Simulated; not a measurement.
(110) slab of zincblende GaAs, 10.0 Å thick as cut, bare faces

All numbers below come from DFT, PBEsol, PAW, plane waves.

Command:

```sh
dft run in.yaml --threads 8 --pin off --max-ram 118750MiB --runs-dir r --events-out ev --progress --plain --backend cuda --devices 0, --max-vram 170GiB
```

The input less its lattice and atoms:

```yaml
kpoints:
  mp_grid: { grid: [6, 4, 1] }
hamiltonian:
  xc: pbesol
scf:
  occupations: { method: fermi_dirac, width: 0.01 }
relax:
  f_tol: 0.03
  max_steps: 80
  escape_saddle: false
  adjacent_minimum: "off"
output:
  forces: true
  eigenvalues: true
  populations: true
```

Start:

```
Ga As
1.0
     2.83000   -2.83000    0.00000
     0.00000    0.00000    5.66000
   -16.26739  -16.26739    0.00000
Ga As
6 6
Direct
  0.00881 0.99524 0.63007
  0.99658 0.99431 0.28226
  0.00608 0.00057 0.45621
  0.50210 0.49861 0.54295
  0.49289 0.50665 0.71788
  0.50066 0.50197 0.36981
  0.00269 0.24812 0.54389
  0.99721 0.25360 0.71776
  0.00483 0.25597 0.36857
  0.50517 0.74594 0.45695
  0.50126 0.75320 0.62871
  0.49564 0.74747 0.28254
```

Steps:

```json
{"step": "start", "energy less the first (eV)": "0.000", "largest force component (eV/Å)": "1.062"}
{"step": "1", "energy less the first (eV)": "-0.857", "largest force component (eV/Å)": "0.721"}
{"step": "2", "energy less the first (eV)": "-1.310", "largest force component (eV/Å)": "0.408"}
{"step": "3", "energy less the first (eV)": "-1.425", "largest force component (eV/Å)": "0.052"}
{"step": "4", "energy less the first (eV)": "-1.428", "largest force component (eV/Å)": "0.018"}
```

A structure on the way, about -1.31 eV from the start:

```xyz
12
Lattice="2.8300 -2.8300 0.0000 0.0000 0.0000 5.6600 -16.2674 -16.2674 0.0000" Properties=species:S:1:pos:R:3 pbc="T T T"
Ga  -10.3156  -10.3370    0.1220
Ga   -4.7824   -4.7828    5.4096
Ga   -7.4372   -7.4521    0.0721
Ga   -7.3984  -10.2354    2.8990
Ga  -10.0692  -12.8863    2.5941
Ga   -4.5168   -7.3550    2.9540
As   -8.8571   -8.8648    1.4745
As   -9.0239  -14.6782    1.3277
As   -5.9896   -5.9992    1.5020
As   -5.9808   -8.8250    4.3033
As   -8.8387  -11.6815    4.3358
As   -2.9960   -5.8273    4.1450
```

End:

```xyz
12
Lattice="2.8300 -2.8300 0.0000 0.0000 0.0000 5.6600 -16.2674 -16.2674 0.0000" Properties=species:S:1:pos:R:3 pbc="T T T"
Ga  -10.3182  -10.3259    0.1190
Ga   -4.9229   -4.9293    5.3371
Ga   -7.4510   -7.4580    0.0934
Ga   -7.3882  -10.2248    2.9233
Ga   -9.9173  -12.7521    2.5071
Ga   -4.5205   -7.3575    2.9491
As   -8.8647   -8.8712    1.4993
As  -11.8378  -11.8428    1.3341
As   -6.0284   -6.0354    1.5267
As   -5.9745   -8.8114    4.3294
As   -8.8101  -11.6474    4.3568
As   -3.0024   -5.8388    4.1640
```

The calculation finished and met its thresholds.

Time: 3.8 s of wall time on one NVIDIA GB200 with 8 processor threads, on a host shared with other runs; peak host memory 1.9 GiB.

Question: How much energy did the relaxation gain, and which atom moved most?

Answer: 1.43 eV in 4 steps, from a start with small random displacements; atom 5 (Ga) moved 0.61 Å, the median atom 0.14 Å (drift of the whole cell removed).
